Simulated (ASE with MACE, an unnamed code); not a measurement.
# Which site? W in place of Co in (20-21) twin boundary in hcp Co with 12 % Ru, 10 of 10 solute atoms at the boundaries (80 atoms)

At which site of (20-21) twin boundary in hcp Co with 12 % Ru, 10 of 10 solute atoms at the boundaries (80 atoms) does W in place of Co cost least, and what about the site decides it?

Method: Kohn-Sham DFT, PBE, PAW (set soft_2), plane waves, in the unnamed code.

## 1. The structure

The cell holds 80 atoms: 70 Co and 10 Ru. Its edges and angles: a = 8.520 Å, b = 5.030 Å, c = 21.159 Å, α = 90.0°, β = 90.0°, γ = 98.5°. It derives from Co and Ru. Two grains of Co, mirror images, two boundaries a cell, the joint chosen and relaxed with the MACE-MP-0b2 potential; the cell scaled by Vegard's rule for 10 Ru among 80 atoms, 10 of them put at random on the 26 sites nearest the other grain and the rest on the 26 sites farthest from it; atoms relaxed with that potential at fixed cell. Lattice constants are starting values near those of PBE. Regions: lower grain, 40 atoms (34 Co and 6 Ru); upper grain, 40 atoms (4 Ru and 36 Co).

What the set-up can't give: The cell is under 6 Å thick along one periodic direction, so every atom has periodic images of itself close by, which move with it and show among its neighbours and in g(r).

## 2. Single point at the start

A single point comes first, to see the forces before anything moves.

The input, input.yaml:

```yaml
crystal:
  lattice:
    - [8.52022, 0.0, 0.0]
    - [-0.74232, 4.97472, 0.0]
    - [0.0, 0.0, 21.15943]
  atoms:
    - { symbol: Co, position: [0.56358, 0.42195, 0.00269], spin: 1.7 }
    - { symbol: Co, position: [0.80237, 0.21051, 0.00765], spin: 1.7 }
    - { symbol: Ru, position: [0.08259, 0.2513, 0.05288] }
    - { symbol: Ru, position: [0.35398, 0.07272, 0.05827] }
    - { symbol: Co, position: [0.62661, 0.15605, 0.10397], spin: 1.7 }
    - { symbol: Co, position: [0.87342, 0.46363, 0.11244], spin: 1.7 }
    - { symbol: Co, position: [0.16241, 0.02223, 0.15511], spin: 1.7 }
    - { symbol: Co, position: [0.41725, 0.33741, 0.16188], spin: 1.7 }
    - { symbol: Co, position: [0.69613, 0.41399, 0.20367], spin: 1.7 }
    - { symbol: Co, position: [0.9517, 0.232, 0.20871], spin: 1.7 }
    - { symbol: Co, position: [0.23213, 0.29209, 0.25228], spin: 1.7 }
    - { symbol: Co, position: [0.48862, 0.09919, 0.25717], spin: 1.7 }
    - { symbol: Co, position: [0.77203, 0.18483, 0.30074], spin: 1.7 }
    - { symbol: Co, position: [0.02188, 0.50719, 0.30545], spin: 1.7 }
    - { symbol: Co, position: [0.30874, 0.05223, 0.34625], spin: 1.7 }
    - { symbol: Co, position: [0.56267, 0.35271, 0.35384], spin: 1.7 }
    - { symbol: Co, position: [0.84852, 0.46927, 0.40289], spin: 1.7 }
    - { symbol: Co, position: [0.09231, 0.28623, 0.39563], spin: 1.7 }
    - { symbol: Ru, position: [0.33825, 0.24389, 0.45248] }
    - { symbol: Co, position: [0.60351, 0.06851, 0.45538], spin: 1.7 }
    - { symbol: Ru, position: [0.02347, 0.43899, 0.94609] }
    - { symbol: Co, position: [0.27773, 0.26029, 0.95227], spin: 1.7 }
    - { symbol: Ru, position: [0.53856, 0.22831, 0.90381] }
    - { symbol: Co, position: [0.79284, 0.05428, 0.89711], spin: 1.7 }
    - { symbol: Co, position: [0.07274, 0.16808, 0.8513], spin: 1.7 }
    - { symbol: Co, position: [0.3207, 0.47754, 0.84819], spin: 1.7 }
    - { symbol: Co, position: [0.60556, 0.02374, 0.80335], spin: 1.7 }
    - { symbol: Co, position: [0.8567, 0.34467, 0.79998], spin: 1.7 }
    - { symbol: Co, position: [0.13833, 0.4303, 0.75548], spin: 1.7 }
    - { symbol: Co, position: [0.39277, 0.23994, 0.74929], spin: 1.7 }
    - { symbol: Co, position: [0.67126, 0.29891, 0.70714], spin: 1.7 }
    - { symbol: Co, position: [0.92805, 0.11686, 0.70108], spin: 1.7 }
    - { symbol: Co, position: [0.2066, 0.19732, 0.65785], spin: 1.7 }
    - { symbol: Co, position: [0.45819, 0.51285, 0.65277], spin: 1.7 }
    - { symbol: Co, position: [0.74267, 0.06569, 0.61148], spin: 1.7 }
    - { symbol: Co, position: [0.99315, 0.38277, 0.60391], spin: 1.7 }
    - { symbol: Co, position: [0.26782, 0.46641, 0.55888], spin: 1.7 }
    - { symbol: Ru, position: [0.5249, 0.28082, 0.55642] }
    - { symbol: Co, position: [0.80622, 0.33557, 0.51416], spin: 1.7 }
    - { symbol: Ru, position: [0.04758, 0.13565, 0.50009] }
    - { symbol: Co, position: [0.56324, 0.90814, 0.00125], spin: 1.7 }
    - { symbol: Co, position: [0.80879, 0.71385, 0.01009], spin: 1.7 }
    - { symbol: Ru, position: [0.08491, 0.7537, 0.0523] }
    - { symbol: Ru, position: [0.35091, 0.57086, 0.05921] }
    - { symbol: Co, position: [0.62726, 0.65797, 0.10449], spin: 1.7 }
    - { symbol: Co, position: [0.87427, 0.96642, 0.11236], spin: 1.7 }
    - { symbol: Co, position: [0.16055, 0.5229, 0.15398], spin: 1.7 }
    - { symbol: Co, position: [0.41808, 0.8364, 0.16198], spin: 1.7 }
    - { symbol: Co, position: [0.69741, 0.91405, 0.2038], spin: 1.7 }
    - { symbol: Co, position: [0.94956, 0.73044, 0.20868], spin: 1.7 }
    - { symbol: Co, position: [0.23207, 0.78754, 0.25141], spin: 1.7 }
    - { symbol: Co, position: [0.48882, 0.60045, 0.25862], spin: 1.7 }
    - { symbol: Co, position: [0.76927, 0.68141, 0.30183], spin: 1.7 }
    - { symbol: Co, position: [0.02065, 0.00091, 0.30467], spin: 1.7 }
    - { symbol: Co, position: [0.31186, 0.55615, 0.3505], spin: 1.7 }
    - { symbol: Co, position: [0.56026, 0.86457, 0.35525], spin: 1.7 }
    - { symbol: Co, position: [0.83947, 0.9679, 0.40068], spin: 1.7 }
    - { symbol: Co, position: [0.0964, 0.79032, 0.40091], spin: 1.7 }
    - { symbol: Co, position: [0.34097, 0.75594, 0.45836], spin: 1.7 }
    - { symbol: Ru, position: [0.59963, 0.58064, 0.45111] }
    - { symbol: Co, position: [0.02214, 0.93557, 0.94806], spin: 1.7 }
    - { symbol: Co, position: [0.28325, 0.76819, 0.95231], spin: 1.7 }
    - { symbol: Co, position: [0.53793, 0.73663, 0.90011], spin: 1.7 }
    - { symbol: Co, position: [0.78568, 0.56281, 0.89886], spin: 1.7 }
    - { symbol: Co, position: [0.07154, 0.67808, 0.85033], spin: 1.7 }
    - { symbol: Co, position: [0.32136, 0.97385, 0.84652], spin: 1.7 }
    - { symbol: Co, position: [0.60339, 0.52452, 0.80411], spin: 1.7 }
    - { symbol: Co, position: [0.85775, 0.8436, 0.79816], spin: 1.7 }
    - { symbol: Co, position: [0.13937, 0.93132, 0.75456], spin: 1.7 }
    - { symbol: Co, position: [0.39178, 0.73901, 0.75041], spin: 1.7 }
    - { symbol: Co, position: [0.67115, 0.79887, 0.708], spin: 1.7 }
    - { symbol: Co, position: [0.92738, 0.61426, 0.70134], spin: 1.7 }
    - { symbol: Co, position: [0.20581, 0.695, 0.65824], spin: 1.7 }
    - { symbol: Co, position: [0.45863, 0.0053, 0.6528], spin: 1.7 }
    - { symbol: Co, position: [0.74023, 0.57357, 0.61177], spin: 1.7 }
    - { symbol: Co, position: [0.99419, 0.87981, 0.60451], spin: 1.7 }
    - { symbol: Co, position: [0.26474, 0.96187, 0.55943], spin: 1.7 }
    - { symbol: Co, position: [0.5228, 0.78378, 0.55502], spin: 1.7 }
    - { symbol: Co, position: [0.80462, 0.82831, 0.51405], spin: 1.7 }
    - { symbol: Co, position: [0.05561, 0.63773, 0.50344], spin: 1.7 }
magnetization:
  spin_polarized: true
kpoints:
  mp_grid: { grid: [2, 3, 1] }
hamiltonian:
  xc: pbe
scf:
  occupations: { method: fermi_dirac, width: 0.1 }
  lower_state_search: "off"
output:
  forces: true
```

Command:

```
dft run input.yaml --threads 6 --pin off --max-ram 102400MiB --backend cuda --events-out ev --progress --plain --runs-dir out
```

Numbers of over 12 decimals in the logs are rounded to 6 here.

Output:

```text
[...]
Pseudopotentials: kind: paw
Pseudopotential: Co, paw, valence charge 17, recommended cutoff 420 eV (normal), Co.paw
Pseudopotential: Ru, paw, valence charge 16, recommended cutoff 420 eV (normal), Ru.paw
[... 5 lines on functional and potentials left out ...]
concurrent solve slots: 4 of 6 are kept, ahead of what memory takes: no pass of the eigensolver takes more rounds on 4
device memory: the entry about to start is reckoned to put 23.7 GiB on a device that reports 62.9 GiB free
GPU FFT provider: cuFFT
GPU libraries: cuBLAS 13.8.2, cuFFT 12.4.0, cuSOLVER 12.3.4
Crystal: 80 atoms, lattice volume = 896.857 Å³
Basis set: ecut = 420 eV, 17613 PW (Γ), exchange–correlation on 120×72×288 points (8 copies of the dense FFT grid, shifted against one another)
Bands: 882, of which v1, the nominal top of the filled ones, is band 675 counted from 1 (674 counted from 0)
Symmetry: 1 space group operations
Space group: P1 (ITA 1), of the structure as read, at distance tolerance 9.6e-5 Å
Magnetic group: BNS 1.1 (UNI 1), of the structure as read, at distance tolerance 9.6e-5 Å
k-points: 4 of 6 (time reversal used)
[... 5 lines on functional and potentials left out ...]
Initial density: superposition of atomic densities (chi_scale 0.1, normalization cell)
Starting moments: Σ|m| = 119 μB on 70 of 80 sites
Initial wavefunctions: pseudopotential atomic-orbital guess
GPU buffer pool allocated for 311040 grid points (all kernels)
GPU transforms: local potential and band sums: pruned to the plane-wave sphere, on 60×36×144
[...]
SCF iter   1: F=—  HF=-417657.981088 eV  |F-HF|=—  |Δ(HF+E_count)|=         —  Δρ=1.12e-1 (↑8.90e-2 ↓1.12e-1)  dr2=1.14e3  dr2_m=1.33e1  M=81.150 μB ∫|m|=87.749 μB  β_m=0.30  ethr=3.10e-3  ⟨swp⟩=4.0  Hψ=20722  notcnv=0  defer=544
preconditioner: auto → Kerker (q_TF=auto, 2.921 Å⁻¹)  [metal: Δε(μ)=0.003 eV  Ē_g=8.018 eV  σ=0.100 eV  W_gap=0.01  n_scr=374 (ndim 8)  ℏωp=33.0 eV  f_vac=0.000  D(μ)=90.47/eV (n_scr^D=1192)]
spin=Collinear: Kerker preconditioning applied to the charge; magnetization (m = ρ↑ − ρ↓) channel mixes plain (no charge-response kernel on spin).
SCF iter   2: F=—  HF=-417614.120898 eV  |F-HF|=—  |Δ(HF+E_count)|=    4.39e1  Δρ=6.86e-2 (↑3.92e-2 ↓6.86e-2)  dr2=7.23e1  dr2_m=3.50e0  M=101.540 μB ∫|m|=105.788 μB  β_m=0.30  ethr=3.10e-3  ⟨swp⟩=2.0  Hψ=13724  notcnv=0  defer=892
SCF iter   3: F=—  HF=-417609.946997 eV  |F-HF|=—  |Δ(HF+E_count)|=    4.17e0  Δρ=5.69e-2 (↑2.05e-2 ↓5.69e-2)  dr2=5.64e1  dr2_m=4.74e0  M=99.818 μB ∫|m|=105.226 μB  β_m=0.30  ethr=3.10e-3  ⟨swp⟩=2.0  Hψ=9861  notcnv=0  defer=874
[...]
SCF iter  10: F=—  HF=-417609.572706 eV  |F-HF|=—  |Δ(HF+E_count)|=   6.44e-2  Δρ=8.18e-3 (↑8.18e-3 ↓7.01e-3)  dr2=1.31e-1  dr2_m=4.47e-1  M=106.052 μB ∫|m|=114.851 μB  β_m=0.30  ethr=8.26e-6  ⟨swp⟩=1.4  Hψ=6860  notcnv=0  defer=860
Mixer restart at iter 10: flushing history
spin-set hold released at iteration 10 (site moments contracting): the magnetisation degrees of freedom join the quasi-Newton model from the next iteration; the mixer history was flushed
SCF iter  11: F=—  HF=-417609.640512 eV  |F-HF|=—  |Δ(HF+E_count)|=   6.78e-2  Δρ=7.20e-3 (↑7.17e-3 ↓7.20e-3)  dr2=4.53e-1  dr2_m=3.43e-1  M=106.539 μB ∫|m|=115.552 μB  β_m=0.60  ethr=8.26e-6  ⟨swp⟩=2.0  Hψ=9664  notcnv=0  defer=860
SCF iter  12: F=—  HF=-417609.941575 eV  |F-HF|=—  |Δ(HF+E_count)|=   3.01e-1  Δρ=2.29e-2 (↑9.07e-3 ↓2.29e-2)  dr2=1.08e1  dr2_m=6.33e-1  M=107.190 μB ∫|m|=116.549 μB  β_m=0.12  ethr=8.26e-6  ⟨swp⟩=2.0  Hψ=12383  notcnv=0  defer=860  recentre
[...]
SCF iter  41: F=—  HF=-417609.705917 eV  |F-HF|=—  |Δ(HF+E_count)|=   2.21e-9  Δρ=3.03e-6 (↑1.53e-6 ↓3.03e-6)  dr2=1.37e-7  dr2_m=1.28e-8  M=109.247 μB ∫|m|=119.354 μB  β_m=0.27  ethr=1.77e-11  ⟨swp⟩=1.0  Hψ=6194  notcnv=0  defer=862
SCF iter  42: F=-417609.705917 eV  HF=-417609.705917 eV  |F-HF|=5.31e-8  |Δ(HF+E_count)|=   4.89e-9  Δρ=2.28e-6 (↑1.07e-6 ↓2.28e-6)  dr2=6.53e-8  dr2_m=8.69e-9  M=109.247 μB ∫|m|=119.353 μB  ethr=7.41e-12  ⟨swp⟩=2.0  Hψ=12544  notcnv=0
SCF 1 converged in 42 iterations: F = -417609.705917 eV  dr2 = 6.53e-8
[...]
SCF converged after 42 iterations
Magnetization: 109.2466 μB (729.6233 up, 620.3767 down)
Absolute magnetization: 119.3900 μB (∫|ρ↑−ρ↓|, with the PAW one-centre terms)
Spin contamination: 2.4711 ħ² per cell (⟨S²⟩ above its minimum at these occupations)
Per-site moments (μB) at R_I (Å): [(1.202047, 0.950565), (1.593020, 0.973350), (-0.034487, 1.013512), (0.077587, 0.989609), (1.570980, 1.000884), [...]
Free energy (F): -417609.705917 eV
Harris-Foulkes:  -417609.705917 eV  (|F-HF|=5.31e-8)
Internal energy: -417606.572850 eV  (E = F + TS)
E sigma→0 (E₀):  -417608.139383 eV
Entropy (-TS):   -3.133067 eV (-39.163 meV/atom)
Fermi energy:    19.422137 eV
--- Per-component energies (eV) ---
[...]
Σ components = -417609.705917   (vs F -417609.705917, Δ=0.00e0)
--- Forces (eV/Å), atoms counted from 1 ---
  atom   1  Co     0.29237421    -0.25185924     0.19077584
  atom   2  Co    -0.02562230    -0.07045520     0.43200197
  atom   3  Ru     0.47598510    -0.21187369    -0.44563264
  atom   4  Ru    -0.60449496    -0.03855497     0.24706727
[...]
atom  80  Co    -0.01238155    -0.06838051    -0.03411475
  max |Σ_I F_I| component: 1.39e-5 eV/Å
```

Elapsed: 13 s, on 1 × NVIDIA H100 80GB HBM3 with 6 threads of AMD EPYC 7R13 (Zen 3), shared host; peak memory 1.5 GiB.

That memory is the host's; the program planned 23.7 GiB on the GPU.

The r.m.s. force at the start is 0.17 eV/Å.

## 3. Relaxation

The atoms are relaxed in the fixed cell, aiming at the force tolerance of the input.

The input, input.yaml:

```yaml
crystal:
  lattice:
    - [8.52022, 0.0, 0.0]
    - [-0.74232, 4.97472, 0.0]
    - [0.0, 0.0, 21.15943]
  atoms:
    [... the 80 atom lines of step 2 ...]
magnetization:
  spin_polarized: true
kpoints:
  mp_grid: { grid: [2, 3, 1] }
hamiltonian:
  xc: pbe
scf:
  occupations: { method: fermi_dirac, width: 0.1 }
  lower_state_search: "off"
output:
  forces: true
relax:
  f_tol: 0.05
  max_steps: 150
```

Output:

```text
[...]
GPU FFT provider: cuFFT
GPU libraries: cuBLAS 13.8.2, cuFFT 12.4.0, cuSOLVER 12.3.4
Crystal: 80 atoms, lattice volume = 896.857 Å³
Basis set: ecut = 420 eV, 17613 PW (Γ), exchange–correlation on 120×72×288 points (8 copies of the dense FFT grid, shifted against one another)
Bands: 882, of which v1, the nominal top of the filled ones, is band 675 counted from 1 (674 counted from 0)
Symmetry: 1 space group operations
[...]
k-points: 4 of 6 (time reversal used)
[...]
Starting moments: Σ|m| = 119 μB on 70 of 80 sites
[...]
GPU buffer pool allocated for 311040 grid points (all kernels)
[...]
SCF iter   1: F=—  HF=-417657.981085 eV  |F-HF|=—  |Δ(HF+E_count)|=         —  Δρ=1.12e-1 (↑8.90e-2 ↓1.12e-1)  dr2=1.14e3  dr2_m=1.33e1  M=81.150 μB ∫|m|=87.749 μB  β_m=0.30  ethr=3.10e-3  ⟨swp⟩=4.0  Hψ=20722  notcnv=0  defer=544
[...]
SCF iter   3: F=—  HF=-417609.946937 eV  |F-HF|=—  |Δ(HF+E_count)|=    4.17e0  Δρ=5.69e-2 (↑2.05e-2 ↓5.69e-2)  dr2=5.64e1  dr2_m=4.74e0  M=99.818 μB ∫|m|=105.226 μB  β_m=0.30  ethr=3.10e-3  ⟨swp⟩=2.0  Hψ=9861  notcnv=0  defer=874
[...]
SCF iter  10: F=—  HF=-417609.572537 eV  |F-HF|=—  |Δ(HF+E_count)|=   6.43e-2  Δρ=8.18e-3 (↑8.18e-3 ↓7.01e-3)  dr2=1.31e-1  dr2_m=4.47e-1  M=106.052 μB ∫|m|=114.851 μB  β_m=0.30  ethr=8.26e-6  ⟨swp⟩=1.4  Hψ=6860  notcnv=0  defer=860
[...]
SCF iter  12: F=—  HF=-417609.941401 eV  |F-HF|=—  |Δ(HF+E_count)|=   3.01e-1  Δρ=2.29e-2 (↑9.07e-3 ↓2.29e-2)  dr2=1.08e1  dr2_m=6.33e-1  M=107.190 μB ∫|m|=116.549 μB  β_m=0.12  ethr=8.26e-6  ⟨swp⟩=2.0  Hψ=12383  notcnv=0  defer=860  recentre
[...]
SCF iter  28: F=—  HF=-417609.705920 eV  |F-HF|=—  |Δ(HF+E_count)|=   1.32e-5  Δρ=8.93e-5 (↑2.85e-5 ↓8.93e-5)  dr2=1.10e-4  dr2_m=1.21e-5  M=109.241 μB ∫|m|=119.348 μB  β_m=0.21  ethr=1.14e-8  ⟨swp⟩=2.0  Hψ=10563  notcnv=0  defer=862
SCF iter  29: F=-417609.705903 eV  HF=-417609.705918 eV  |F-HF|=1.43e-5  |Δ(HF+E_count)|=   2.58e-6  Δρ=2.93e-5 (↑2.13e-5 ↓2.93e-5)  dr2=1.59e-5  dr2_m=2.38e-6  M=109.245 μB ∫|m|=119.352 μB  ethr=4.63e-9  ⟨swp⟩=1.5  Hψ=13506  notcnv=0
SCF 1 converged in 29 iterations: F = -417609.705903 eV  dr2 = 1.59e-5
[...]
relax step   1: F+E_penalty+E_count = -417609.70590329 eV  Δ(F+E_penalty+E_count) = +0.000e0 eV  max|allowed force component| = 9.088e-1 eV/Å  Δτ_max = 0.0000 Å  (29 SCF iters, dr2 threshold 6.25e-5 eV, accepted)
[...]
relax step   2: F+E_penalty+E_count = -417609.96555688 eV  Δ(F+E_penalty+E_count) = -2.597e-1 eV  max|allowed force component| = 3.335e-1 eV/Å  Δτ_max = 0.0497 Å  (14 SCF iters, dr2 threshold 5.16e-5 eV, accepted)
[...]
relax step   3: F+E_penalty+E_count = -417610.28603208 eV  Δ(F+E_penalty+E_count) = -3.205e-1 eV  max|allowed force component| = 1.676e-1 eV/Å  Δτ_max = 0.2000 Å  (22 SCF iters, dr2 threshold 6.95e-6 eV, accepted)
[...]
relax step   4: F+E_penalty+E_count = -417610.43597011 eV  Δ(F+E_penalty+E_count) = -1.499e-1 eV  max|allowed force component| = 1.831e-1 eV/Å  Δτ_max = 0.2000 Å  (25 SCF iters, dr2 threshold 3.78e-6 eV, accepted)
[...]
relax step   5: F+E_penalty+E_count = -417610.41532702 eV  Δ(F+E_penalty+E_count) = +2.064e-2 eV  max|allowed force component| = 3.690e-1 eV/Å  Δτ_max = 0.1950 Å  (25 SCF iters, dr2 threshold 8.47e-6 eV, rejected (line search))
[...]
relax step   6: F+E_penalty+E_count = -417610.47557625 eV  Δ(F+E_penalty+E_count) = -3.961e-2 eV  max|allowed force component| = 3.055e-2 eV/Å  Δτ_max = 0.0975 Å  (29 SCF iters, accepted)
SCF converged after 29 iterations
Magnetization: 107.7191 μB (728.8596 up, 621.1404 down)
Absolute magnetization: 118.0388 μB (∫|ρ↑−ρ↓|, with the PAW one-centre terms)
[...]
Per-site moments (μB) at R_I (Å): [(1.042836, 0.937385), (1.476336, 0.978294), (-0.033221, 1.025545), (0.051938, 1.022965), (1.533149, 1.003309), [...]
Free energy (F): -417610.475576 eV
[...]
Internal energy: -417607.417301 eV  (E = F + TS)
E sigma→0 (E₀):  -417608.946438 eV
Entropy (-TS):   -3.058276 eV (-38.228 meV/atom)
Fermi energy:    19.409587 eV
[...]
Σ components = -417610.475576   (vs F -417610.475576, Δ=0.00e0)
--- Forces (eV/Å), atoms counted from 1 ---
  atom   1  Co    -0.00679875     0.00693181    -0.02115657
  atom   2  Co    -0.00600556     0.00011575     0.01940636
  atom   3  Ru    -0.01242230     0.00969956    -0.01234568
  atom   4  Ru     0.01323326     0.00211955     0.00145965
[...]
atom  80  Co     0.00012172     0.00978341    -0.00455389
  max |Σ_I F_I| component: 7.65e-6 eV/Å
--- Relaxed structure (6 steps of the walk, 5 accepted, 0 SCFs on fresh bases) ---
  F+E_penalty+E_count = -417610.47557625 eV   max|allowed force component| = 3.055e-2 eV/Å
  atoms:
    - { symbol: Co, position: [0.579340, 0.335612, 0.00616039] }
    - { symbol: Co, position: [0.814907, 0.139599, 0.015627] }
    - { symbol: Ru, position: [0.098528, 0.211708, 0.051487] }
    - { symbol: Ru, position: [0.363313, 0.029486, 0.058529] }
[...]
- { symbol: Co, position: [0.047494, 0.696472, 0.504286] }
```

It took 46 s on 1 × NVIDIA H100 80GB HBM3 with 6 threads; peak memory 1.7 GiB; 2.2 min of CPU time.

That memory is the host's; the program planned 23.7 GiB on the GPU.

The relaxation converged after 6 steps, 0.770 eV below its start, with a largest force component of 0.031 eV/Å.

(Part 1 of 4 ends here.)

[Logs are printed without paths, hosts, clocks, repeated set-up lines and the standing remarks that a program may print on its own settings, such as how far it seeks lower states.]

[Hosts, paths, dates, database ids (printed as entryN), source tags and the programs' standing remarks are cut or masked in the printed files.]
